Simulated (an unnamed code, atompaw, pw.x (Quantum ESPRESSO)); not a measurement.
# B (Z = 5): does the PAW (atompaw) potential hold in the solid?

* Element: boron
* Generator: atompaw 4.2.0.5
* Type: PAW
* Functional: PBE
* Relativity: scalar-relativistic
* Frozen core: [He]
* Valence charge: 3
* Reference configuration: 2s1.75 2p1.25
* Partial waves: 2s (bound): rc 1.60 bohr; 2s channel at -0.25 Ry: rc 1.60 bohr; 2p (bound): rc 3.00 bohr; 2p channel at 3.3 Ry: rc 3.00 bohr; 3d channel at 0.3 Ry: rc 3.00 bohr; 3d channel at 1.25 Ry: rc 3.00 bohr
* Local potential: ultrasoft scheme with l = 3 at 0 Ry, radius 2.45 bohr
* Core correction: smooth core density matched at 1.70 bohr
* Augmentation charge: sinc compensation charge, radius 2.85 bohr; PAW radius 3.00 bohr; waves and projectors: custom rrkj gramschmidtortho

Atomic tests: cutoffs needed: 6 Ry and 8 Ry (the cutoffs (Ry, on a coarse ladder) from which the occupation-weighted sum of valence levels, in a spherical-Bessel basis at the reference potential, stays within 10 and 1 mRy of its value at 400 Ry); ghost test: no extra level below or beside the all-electron valence levels (s, p, d, f tested) (spherical-Bessel basis up to 400 Ry, 20 bohr box); lowest eigenvalue of the overlap operator: 0.65 (s channel).

Crystal test: fcc B in pw.x 7.5, no spin, 18³ k-points, Fermi–Dirac smearing 0.01 Ry, cutoffs 40/400 Ry. The reference is all-electron LAPW (unnamed code) with the same functional, mesh and smearing; V0 and B0 come from Birch–Murnaghan fits to the pressures at five volumes. Errors are pseudo minus all-electron; Δ is the rms difference of the E(V) curves that follow from these fits, minima aligned, over ±6 % about the mean V0. Mesh and smearing are coarse, so the numbers serve the comparison and aren't converged zero-temperature values; the lattice is a test structure that the element need not adopt.

```csv
V (Å³/atom),P all-electron (GPa),P pseudo (GPa)
5.603,14.83,51.82
5.751,6.76,40.21
5.898,-0.40,29.96
6.045,-6.74,21.08
6.193,-12.37,13.28
```

All-electron: a0 = 2.867 Å (V0 = 5.89 Å³/atom), B0 = 270.8 GPa.

Pseudopotential: mean pressure error (GPa): +30.85. The pressure does not cross zero within the volumes sampled, so no fit is given. The largest radius (3.00 bohr) exceeds half the bond length (1.92 bohr), so the spheres overlap, which is one possible source of error among others. This is a poor potential for the solid.

Task: At the middle volume, how do free energy and pressure move when the wave cutoff is lowered (ecutrho held at 400 Ry)?

Result:

| cutoff (Ry) | shift of F (meV/atom) | shift of P (GPa) |
| --- | --- | --- |
| 18 | +6.0 | -0.04 |
| 24 | +1.6 | -0.11 |
| 32 | +0.4 | -0.06 |

The run at the middle volume (195 k-points, 8 iterations) took about 3.3 s on one core of a shared host (AMD EPYC 9R45 96-Core Processor, 96 threads, 376 GiB, load 42).
